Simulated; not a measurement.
ZrSe2: from a first guess to the relaxed fluorite type

First guess:

```
CELL_PARAMETERS angstrom
0.00000 3.08559 3.08559
3.08559 0.00000 3.08559
3.08559 3.08559 0.00000
ATOMIC_POSITIONS crystal
Zr 0.00000 0.00000 0.00000
Se 0.25000 0.25000 0.25000
Se 0.75000 0.75000 0.75000
```

All numbers below come from an electronic-structure code, DFT, PBE, PAW with the program's default frozen-core files, scalar-relativistic.

Cell and atoms relax within the symmetry of the start on a 10×10×10 k mesh with 0.05 eV Fermi–Dirac smearing.

The start is built from a prototype, known or not as a phase of this compound; the cutoff is 420 eV.

Question: What is the pressure of the first guess?

Answer: 25.2 GPa.

Question: What does it relax to?

Answer: a = 6.597 Å, b = 6.597 Å, c = 6.597 Å, α = 90.00°, β = 90.00°, γ = 90.00° (conventional cell), 23.92 Å³ per atom:
```cif
data_structure
_symmetry_space_group_name_H-M 'Fm-3m'
_symmetry_Int_Tables_number 225
_cell_length_a 6.5968
_cell_length_b 6.5968
_cell_length_c 6.5968
_cell_angle_alpha 90.000
_cell_angle_beta 90.000
_cell_angle_gamma 90.000
_cell_volume 287.08
loop_
_atom_site_label
_atom_site_type_symbol
_atom_site_symmetry_multiplicity
_atom_site_Wyckoff_symbol
_atom_site_fract_x
_atom_site_fract_y
_atom_site_fract_z
_atom_site_occupancy
Zr1 Zr 4 a 0.00000 0.00000 0.00000 1
Se1 Se 8 c 0.25000 0.75000 0.75000 1
```

Question: How much energy does the relaxation release?

Answer: 289 meV/atom.

Time and hardware: the run behind this (3 atoms in its input) needed 16 s (wall time) on one thread (processor not recorded). The program was a development build.
